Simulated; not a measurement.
Suppose RbYMgC6N6 takes space group F-43m (No. 216), with Rb on 4c; Y on 4b; Mg on 4a; C on 24f; N on 24f. The guess for RbYMgC6N6 was made by a generator: cyanide-bridged rock-salt net of two metals, 1 guest cations a cell.

These are results of DFT PBE, scalar-relativistic, plane waves, PAW, not measurements. Cutoff 420 eV, Γ-centred mesh, Gaussian smearing, no spin polarisation.

Energies over the elements count from the elements' standard structures at the same level (N₂ as a molecule), with no fitted energy shifts.

Question: Predict the relaxed structure.

Answer:

Space group F-43m (No. 216). a = 11.644 Å, b = 11.644 Å, c = 11.644 Å, α = 90.00°, β = 90.00°, γ = 90.00°
| atom | site | symmetry | x | y | z |
| --- | --- | --- | --- | --- | --- |
| Rb | 4c | -43m | 0.2500 | 0.2500 | 0.2500 |
| Y | 4b | -43m | 0.5000 | 0.0000 | 0.0000 |
| Mg | 4a | -43m | 0.0000 | 0.0000 | 0.0000 |
| C | 24f | 2.mm | 0.1969 | 0.0000 | 0.0000 |
| N | 24f | 2.mm | 0.2975 | 0.0000 | 0.0000 |

Rb is surrounded by 12 N at 4.15 Å and 12 C at 4.16 Å (long against covalent radii, as for large ions); around Y lie 6 N at 2.36 Å; Mg is surrounded by 6 C at 2.29 Å; C has 1 N at 1.17 Å, 1 Mg at 2.29 Å, 4 C at 3.24 Å, 1 Y at 3.53 Å, 4 N at 4.15 Å, 2 Rb at 4.16 Å and 4 N at 4.24 Å; around N lie 1 C at 1.17 Å, 1 Y at 2.36 Å, 4 N at 3.33 Å, 1 Mg at 3.46 Å, 2 Rb at 4.15 Å, 4 C at 4.15 Å and 4 C at 4.24 Å. Another local minimum with the same sites may exist.

Question: Where does its energy lie, and is it a metal?

Answer: The energy over the elements is −0.178 eV/atom and the gap on the 4×4×4 mesh of the 15-atom cell is 4.31 eV. It lies below the elements, which doesn't yet make it stable against other compounds or structures.

The last run used Gaussian smearing of 0.02 eV. Kohn–Sham gaps at this level usually fall short of measured ones. The reference form of C is held partly by dispersion forces, which this level lacks. A structure relaxed within its symmetry needn't be a true minimum.

Wall time of the runs with 15 atoms in the input, where recorded: PBE single point, 5.2 s; PBE cell relaxation (2 runs), 33 to 62 s each. They ran on one thread of Intel Xeon 6975P-C (Granite Rapids). Launch command: `dft run input.yaml --threads 1 --pin off --max-ram 2560MiB --backend cpu --events-out ev --progress --plain --runs-dir out`. The times give a sense of scale, and aren't a controlled comparison. The hosts were shared, so the times are rough. The program was a development build.
